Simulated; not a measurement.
## ZnCd₅S₆ and its competing phases

Theory: DFT PBE, scalar-relativistic, plane waves, PAW. All cells share a 420 eV cutoff and Γ-centred k meshes spaced at most about 0.3 Å⁻¹ (2π included). No spin polarisation.

The zero of energy is the elements' standard structures at the same level; no fitted shifts are applied.

These are static total energies at zero pressure. The reference form of S is held partly by dispersion forces, which this level lacks.

The competitors are the elements and 10 reference phases of this chemical system (from databases or known types, among them Cd2S, CdS, CdS2, Zn3Cd, Zn3CdS4, ZnCd3S4, ZnCdS2, ZnS), relaxed at the same level; other known phases may be missing.

The candidate was reached from: Zn and Cd ordered on zinc blende sites.

```cif
data_structure
_symmetry_space_group_name_H-M 'P3m1'
_symmetry_Int_Tables_number 156
_cell_length_a 4.1292
_cell_length_b 4.1292
_cell_length_c 20.3362
_cell_angle_alpha 90.000
_cell_angle_beta 90.000
_cell_angle_gamma 120.000
_cell_volume 300.28
loop_
_atom_site_label
_atom_site_type_symbol
_atom_site_symmetry_multiplicity
_atom_site_Wyckoff_symbol
_atom_site_fract_x
_atom_site_fract_y
_atom_site_fract_z
_atom_site_occupancy
Zn1 Zn 1 b 0.33333 0.66667 0.66654 1
Cd1 Cd 1 a 0.00000 0.00000 0.99584 1
Cd2 Cd 1 c 0.66667 0.33333 0.82534 1
Cd3 Cd 1 a 0.00000 0.00000 0.50687 1
Cd4 Cd 1 c 0.66667 0.33333 0.33650 1
Cd5 Cd 1 b 0.33333 0.66667 0.16617 1
S1 S 1 a 0.00000 0.00000 0.87016 1
S2 S 1 c 0.66667 0.33333 0.69917 1
S3 S 1 b 0.33333 0.66667 0.55094 1
S4 S 1 a 0.00000 0.00000 0.38116 1
S5 S 1 c 0.66667 0.33333 0.21082 1
S6 S 1 b 0.33333 0.66667 0.04048 1
```

The lowest competing mixture at this composition:

| phase | space group | source | share of atoms | ΔE_f (eV/atom) |
| --- | --- | --- | --- | --- |
| CdS | P6_3mc (No. 186) | COD | 0.8333 | -0.660 |
| ZnS | F-43m (No. 216) | COD | 0.1667 | -0.822 |

Q: What are the hull's energy here, the candidate's formation energy and its margin?

A: The hull lies at -0.687 eV/atom, the weighted sum of the last column. The candidate has -0.669 eV/atom, which is 18 meV/atom above it. The candidate matches no cell in the subsets of the Crystallography Open Database and the Materials Project at hand. Such a margin is small enough for a metastable phase. Whether it is a true minimum wasn't tested by phonons.
